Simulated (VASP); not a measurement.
The system is MoSe2.

```
Mo Se
1.0
     0.00000    3.09405    3.09405
     3.09405    0.00000    3.09405
     3.09405    3.09405    0.00000
Mo Se
1 2
Direct
  0.00000 0.00000 0.00000
  0.25000 0.25000 0.25000
  0.75000 0.75000 0.75000
```

The cell was built by a generator and needn't be a form met in nature.

Base run:

```yaml
Program: VASP 6.6.1
Functional: PBE
Potentials_or_basis: VASP PAW PBE potentials, release 64 (Mo_sv, Se)
Cutoff: 520 eV
k_mesh: 6 × 6 × 6
Occupations: fermi-dirac, width 0.02 eV
Spin: no spin polarisation
```

Its results: band gap on the k mesh none (metal or under the smearing width); pressure 1.1 GPa.

Q: The run is repeated on the same cell with these changes: functional from PBE to HSE06; k mesh from 6 × 6 × 6 to 4 × 4 × 4. What comes out?

A: Band gap on the k mesh none (metal or under the smearing width); pressure -3.9 GPa.

Several settings changed at once, so the effect can't be laid on one alone.

Caveats: some runs use coarse meshes; the PAW data sets were made with another functional, which shifts forces and pressure a little (some runs).

Wall time of the runs with 3 atoms in the input: PBE single point, 16 s; HSE06 single point, 16 min. They ran on one MPI rank of Intel Xeon Platinum 8488C (Sapphire Rapids). Launch command: `mpirun -np 1 vasp_std > vasp.out`. Each time covers all that its run computed. The hosts were shared with other jobs.
